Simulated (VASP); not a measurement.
Wanted: the native input for a VASP 6.6.1 run.

| Property | Result |
| --- | --- |
| Task | band structure |
| Functional | PBEsol |
| Potentials or basis | VASP PAW PBE potentials, release 64 (Al, P) |
| Cutoff | 700 eV |
| k mesh | 8 × 8 × 4 |
| Occupations | gaussian, width 0.02 eV |
| Spin | no spin polarisation |
| Further INCAR settings | ALGO = Fast; EDIFF = 1e-06 |

Crystal: AlP.

```
Al P
1.0
     3.86204    0.00000    0.00000
    -1.93102    3.34463    0.00000
     0.00000    0.00000    6.33862
Al P
2 2
Direct
  0.33333 0.66667 0.00108
  0.66667 0.33333 0.50108
  0.33333 0.66667 0.37592
  0.66667 0.33333 0.87592
```

The cell was built by a generator and needn't be a form met in nature.

One way to write it, as run:

POSCAR

```
AlP                                     
1.0
    3.8620412511      0.0000000000      0.0000000000
   -1.9310206256      3.3446258293      0.0000000000
    0.0000000000      0.0000000000      6.3386214077
  Al              P             
     2     2
Direct
     0.3333333300000021    0.6666666699999979    0.0010832036365815
     0.6666666699999979    0.3333333300000021    0.5010832036365817
     0.3333333300000021    0.6666666699999979    0.3759167963634208
     0.6666666699999979    0.3333333300000021    0.8759167963634208
```

INCAR.step1

```
SYSTEM = AlP
PREC     = Accurate       ! precision mode
ENCUT    = 700            ! plane-wave cutoff, eV
EDIFF    = 1E-6           ! SCF threshold, eV
ISMEAR   = 0              ! smearing method
SIGMA    = 0.02           ! smearing width, eV
LREAL    = .False.        ! projectors in reciprocal space
LASPH    = .True.         ! aspherical terms in the spheres
NELM     = 80             ! most SCF steps
ALGO     = Fast           ! electronic algorithm
ISIF     = 2              ! what is computed and relaxed
LWAVE    = .False.        ! write WAVECAR
LCHARG   = .True.         ! write CHGCAR
GGA      = PS             ! functional
```

KPOINTS.step1

```
Automatic mesh
0
Gamma
  8 8 4
  0 0 0
```

INCAR.step2

```
SYSTEM = AlP
PREC     = Accurate       ! precision mode
ENCUT    = 700            ! plane-wave cutoff, eV
EDIFF    = 1E-6           ! SCF threshold, eV
ISMEAR   = 0              ! smearing method
SIGMA    = 0.05           ! smearing width, eV
LREAL    = .False.        ! projectors in reciprocal space
LASPH    = .True.         ! aspherical terms in the spheres
NELM     = 80             ! most SCF steps
ALGO     = Fast           ! electronic algorithm
ISIF     = 2              ! what is computed and relaxed
LWAVE    = .False.        ! write WAVECAR
LCHARG   = .False.        ! write CHGCAR
GGA      = PS             ! functional
ICHARG   = 11             ! starting density
```

KPOINTS.step2

```
path GMKGALHA,LM,KH
15
line-mode
reciprocal
 0.0000000000  0.0000000000  0.0000000000  G
 0.5000000000  0.0000000000  0.0000000000  M

 0.5000000000  0.0000000000  0.0000000000  M
 0.3333333333  0.3333333333  0.0000000000  K

 0.3333333333  0.3333333333  0.0000000000  K
 0.0000000000  0.0000000000  0.0000000000  G

 0.0000000000  0.0000000000  0.0000000000  G
 0.0000000000  0.0000000000  0.5000000000  A

 0.0000000000  0.0000000000  0.5000000000  A
 0.5000000000  0.0000000000  0.5000000000  L

 0.5000000000  0.0000000000  0.5000000000  L
 0.3333333333  0.3333333333  0.5000000000  H

 0.3333333333  0.3333333333  0.5000000000  H
 0.0000000000  0.0000000000  0.5000000000  A

 0.5000000000  0.0000000000  0.5000000000  L
 0.5000000000  0.0000000000  0.0000000000  M

 0.3333333333  0.3333333333  0.0000000000  K
 0.3333333333  0.3333333333  0.5000000000  H
```

Potentials or basis: VASP PAW PBE potentials, release 64 (Al, P).

Command:

```console
$ cat potpaw_PBE.64/Al/POTCAR potpaw_PBE.64/P/POTCAR > POTCAR
$ cp INCAR.step1 INCAR
$ cp KPOINTS.step1 KPOINTS
$ mpirun -np 1 vasp_std > vasp.out
$ cp INCAR.step2 INCAR
$ cp KPOINTS.step2 KPOINTS
$ mpirun -np 1 vasp_std > vasp.out
```

It gave:

```yaml
Band_gap_on_the_k_mesh: 1.82 eV, indirect (least direct gap 2.33 eV)
Band_gap_along_the_path: 1.82 eV, indirect (least direct gap 2.33 eV)
```

Caveat: the log is that of the step along the path at fixed density, whose energy, stress, charges and moments have no meaning.

It took 78 s on 1 thread of Intel(R) Xeon(R) 6975P-C (Granite Rapids), with other jobs on the host, peak memory 0.36 GiB.
